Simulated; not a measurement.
# Heating and cooling a random packing of Zr4Nb4CuNi7

A packing of 16 atoms, thrown in at random and pushed apart as soft spheres with like charges further apart (1 Cu, 4 Nb, 7 Ni, 4 Zr) went through Langevin stages in a fixed cell of 15.56 Å³/atom, at one k point, without spin and with a Fermi–Dirac width of kT (0.05 eV at least). Level of theory: DFT PBE, scalar-relativistic, plane waves, PAW.

```json
{"thermostat (K)": "2990", "duration (fs)": "72", "friction (1/fs)": "0.030", "cutoff (eV)": "320", "mean T (K)": "3331", "mean P (GPa)": "17.4", "mean square displacement (Å²)": "0.11"}
{"thermostat (K)": "2990", "duration (fs)": "327", "friction (1/fs)": "0.030", "cutoff (eV)": "420", "mean T (K)": "2901", "mean P (GPa)": "16.5", "mean square displacement (Å²)": "0.54"}
{"thermostat (K)": "2150", "duration (fs)": "252", "friction (1/fs)": "0.030", "cutoff (eV)": "420", "mean T (K)": "2057", "mean P (GPa)": "14.7", "mean square displacement (Å²)": "0.30"}
{"thermostat (K)": "1200", "duration (fs)": "282", "friction (1/fs)": "0.030", "cutoff (eV)": "420", "mean T (K)": "1086", "mean P (GPa)": "10.8", "mean square displacement (Å²)": "0.12"}
{"thermostat (K)": "300", "duration (fs)": "375", "friction (1/fs)": "0.030", "cutoff (eV)": "420", "mean T (K)": "328", "mean P (GPa)": "8.1", "mean square displacement (Å²)": "0.08"}
```

Means run over the second half of a stage; pressure includes the kinetic part; displacements count from the stage's start, the atoms' common shift taken off. In so short a run the atoms moved about a bond length or less in the hot stages, so this is an annealed packing, not a quenched equilibrium liquid.

Cell and atoms were then relaxed on coarser meshes and computed once more: Plane waves to 420 eV, a k mesh through Γ of 4×5×5 on the computed 16-atom cell and Gaussian smearing (0.10 eV); no spin polarisation.

Question: What structure is left?

Answer: One draw of many: 15.89 Å³/atom with no gap on the mesh, 0.15 eV/atom below the elements' standard states (static lattices, no corrections for gases) (a random packing after short dynamics, relaxed).

Counting as bonded all pairs within 1.3 times the summed covalent radii:

```csv
atom → neighbour,mean count,mean length (Å),spread (Å)
Cu → Nb,3.00,2.94,0.16
Cu → Ni,4.00,2.47,0.04
Cu → Zr,6.00,3.21,0.40
Nb → Cu,0.75,2.94,0.16
Nb → Nb,4.00,3.09,0.35
Nb → Ni,5.00,2.78,0.28
Nb → Zr,5.50,3.39,0.38
Ni → Cu,0.57,2.47,0.04
Ni → Nb,2.86,2.78,0.28
Ni → Ni,3.71,2.50,0.11
Ni → Zr,3.86,2.88,0.30
Zr → Cu,1.50,3.21,0.40
Zr → Nb,5.50,3.39,0.38
Zr → Ni,6.75,2.88,0.30
Zr → Zr,3.50,3.38,0.26
```

Angles between all pairs of such bonds at an atom (mean ± spread): 96 ± 34° at Cu, 95 ± 35° at Nb, 97 ± 33° at Ni, 94 ± 35° at Zr.

```yaml
crystal:
  lattice:
    - [6.09621, -1.03294, -0.35397]
    - [-1.03229, 5.97729, -0.16864]
    - [-0.37282, -0.20388, 7.21742]
  atoms:
    - { symbol: Ni, position: [0.03000, 0.73489, 0.55785] }
    - { symbol: Ni, position: [0.03212, 0.39788, 0.38738] }
    - { symbol: Ni, position: [0.39992, 0.60653, 0.02290] }
    - { symbol: Ni, position: [0.22806, 0.15493, 0.55862] }
    - { symbol: Ni, position: [0.56911, 0.04582, 0.66234] }
    - { symbol: Ni, position: [0.54438, 0.36754, 0.84241] }
    - { symbol: Ni, position: [0.36031, 0.60205, 0.64545] }
    - { symbol: Nb, position: [0.26267, 0.91531, 0.88053] }
    - { symbol: Nb, position: [0.17775, 0.19965, 0.14779] }
    - { symbol: Nb, position: [0.69606, 0.11111, 0.08386] }
    - { symbol: Nb, position: [0.77663, 0.80641, 0.79480] }
    - { symbol: Zr, position: [0.00041, 0.35094, 0.78223] }
    - { symbol: Zr, position: [0.36507, 0.81343, 0.32768] }
    - { symbol: Zr, position: [0.87182, 0.66120, 0.14042] }
    - { symbol: Zr, position: [0.61207, 0.40184, 0.45490] }
    - { symbol: Cu, position: [0.82324, 0.98490, 0.42628] }
```

The final mesh leaves forces up to 0.28 eV/Å and stresses up to 0.4 GPa: the relaxation ran on a coarser mesh, so the cell's shape, its bonds and its energy belong partly to that mesh.

The k mesh is coarse. Spin polarisation was left out, and a magnetic state may lie lower.

Cost: 6 runs of about 60 core-minutes in all (earlier runs that led there not counted), on Arm Neoverse V2 (shared hosts).